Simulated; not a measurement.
# LaGa2 (AlB2 type): zero-pressure volume and bulk modulus with BLYP

An exercise on one series of results from a longer session: the logs are not shown, and one member is left open.

Program: an electronic-structure code. Level of theory: DFT BLYP, scalar-relativistic, plane waves, PAW. These are calculated values, not measurements.

2 further runs of the same task are left out: 2 set aside as unsound or not needed.

### The structure to begin with

The structure is hexagonal, space group P6/mmm (No. 191). The conventional cell has a = 4.303 Å, b = 4.303 Å, c = 4.437 Å, α = 90.00°, β = 90.00°, γ = 120.00°. La (site symmetry 6/mmm) is surrounded by 12 Ga at 3.33 Å. Around Ga (site symmetry -6m2) lie 3 Ga at 2.48 Å.

Coordinates:

```xyz
3
Lattice="4.3033 0.0000 0.0000 -2.1517 3.7268 0.0000 0.0000 0.0000 4.4372" Properties=species:S:1:pos:R:3 pbc="T T T"
La    0.0000    0.0000    0.0000
Ga    0.0000    2.4845    2.2186
Ga    2.1517    1.2423    2.2186
```

At PBE, an earlier run found 1.28 GPa for this cell of 23.721 Å³/atom (8×8×6 mesh), no gap.

The first run:

input.yaml

```yaml
crystal:
  lattice:
    - [4.3033393601, 0.0, 0.0]
    - [-2.1516696801, 3.726801207, 0.0]
    - [0.0, 0.0, 4.4371601256]
  atoms:
    - { symbol: La, position: [0.0, 0.0, 0.0] }
    - { symbol: Ga, position: [0.3333333333, 0.6666666667, 0.5] }
    - { symbol: Ga, position: [0.6666666667, 0.3333333333, 0.5] }
basis:
  ecutwfc: 420
  ecutrho_ratio: 4
kpoints:
  mp_grid: { grid: [8, 8, 6] }
hamiltonian:
  xc: blyp
scf:
  occupations: { method: gaussian, width: 0.05 }
output:
  forces: true
  stress: true
  eigenvalues: true
relax:
  f_tol: 0.02
  max_steps: 40
  cell: { stress_tol: 0.2, fix: [volume] }
```

Launch:

```console
$ dft run input.yaml --threads 4 --pin off --max-ram 6144MiB --backend cpu --events-out ev --progress --plain --runs-dir out
```

Among the steps run: At the given cell; Stepping to 24.482 Å³/atom; Stepping to 25.458 Å³/atom; Stepping to 25.501 Å³/atom; Volume × 0.98 of the new zero; Volume × 1.02 of the new zero; Volume × 0.96 of the new zero; Volume × 1.04 of the new zero.

One of the session's tables, all rows but one given; the rest of the session is left out.

It belongs to the step «Energy and pressure against volume». 

```
volume (Å³/atom)  energy (meV/atom)  pressure (GPa)
          24.481               7.78            2.54
          24.991               1.87            1.20
          25.501               0.00            0.00
          26.011                  ?               ?
          26.521               6.53           -1.97
```

Q: Estimate the row for volume (Å³/atom) = 26.011 from the others.

Worked estimate for «energy (meV/atom)». A straight line through the neighbours (25.501, 0.00) and (26.521, 6.53) gives 0.00 + (6.53 − 0.00) × (26.011 − 25.501) / (26.521 − 25.501) = 3.26; a parabola fitted to 3 rows on both sides gives 1.55.

The run gave: energy (meV/atom): 1.70; pressure (GPa): -1.05. In «energy (meV/atom)» the line misses by +1.56 and the parabola by -0.15.

Wall time of the runs with 3 atoms in the input, where recorded: PBE fixed-volume relaxation, 4.1 s; BLYP fixed-volume relaxation (8 runs), 2.7 to 4.4 s each. They ran on 4 threads of Arm Neoverse V1. The times give a sense of scale, and aren't a controlled comparison. The hosts were shared with other jobs. The program was a development build.
